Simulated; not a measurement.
## What moves the pressure of CuO?

```yaml
crystal:
  lattice:
    - [2.63683, 0.00000, 0.00000]
    - [0.00000, 2.63683, 0.00000]
    - [0.00000, 0.00000, 2.63683]
  atoms:
    - { symbol: Cu, position: [0.00000, 0.00000, 0.00000] }
    - { symbol: O, position: [0.50000, 0.50000, 0.50000] }
```

Atom numbers follow the list: Cu1, O2.

The conventional cell has a = 2.637 Å, b = 2.637 Å, c = 2.637 Å, α = 90.00°, β = 90.00°, γ = 90.00°. Cu (atom 1) has 8 O at 2.28 Å as nearest neighbours. Around O (atom 2) lie 8 Cu at 2.28 Å.

The structure comes from a relaxation in the same program, started in the CsCl type, and has space group Pm-3m. Whether it is a known phase or the ground state wasn't checked.

Method: DFT, PBE, all-electron LAPW, scalar-relativistic.

Numerical set-up: a Γ-centred 12×12×12 k mesh, Fermi–Dirac smearing of 0.08 eV, basis error target 0.25 meV/atom, no spin polarisation.

In this reference run the pressure is 0.0 GPa (positive in compression). Each change below is made alone, on the same k mesh, with fractional coordinates held unless an atom is moved; x, y and z are the Cartesian axes.

**Question.** One change shifts the pressure by -7.8 GPa. Which?
A. no relativity
B. z strained by -3 % at fixed volume
C. functional lda
D. functional r2scan
E. atom 1 (Cu) moved by (0.2000, 0.0000, 0.0000) Å
F. volume scaled by 1.02

**Answer.** D. The others give: z strained by -3 % at fixed volume, +0.3 GPa; functional lda, -16.7 GPa; atom 1 (Cu) moved by (0.2000, 0.0000, 0.0000) Å, +2.6 GPa; no relativity, +1.7 GPa; volume scaled by 1.02, -3.2 GPa.

Time and hardware: 7 timed runs behind this (inputs of 2 atoms) needed 17 to 54 s of wall time each (median 21 s), on one thread of Arm Neoverse V2. Launch command: `dft run input.yaml --threads 1 --pin off --max-ram 2048MiB --backend cpu --events-out ev --progress --plain --runs-dir out`. The hosts were shared with other jobs. The program was a development build.
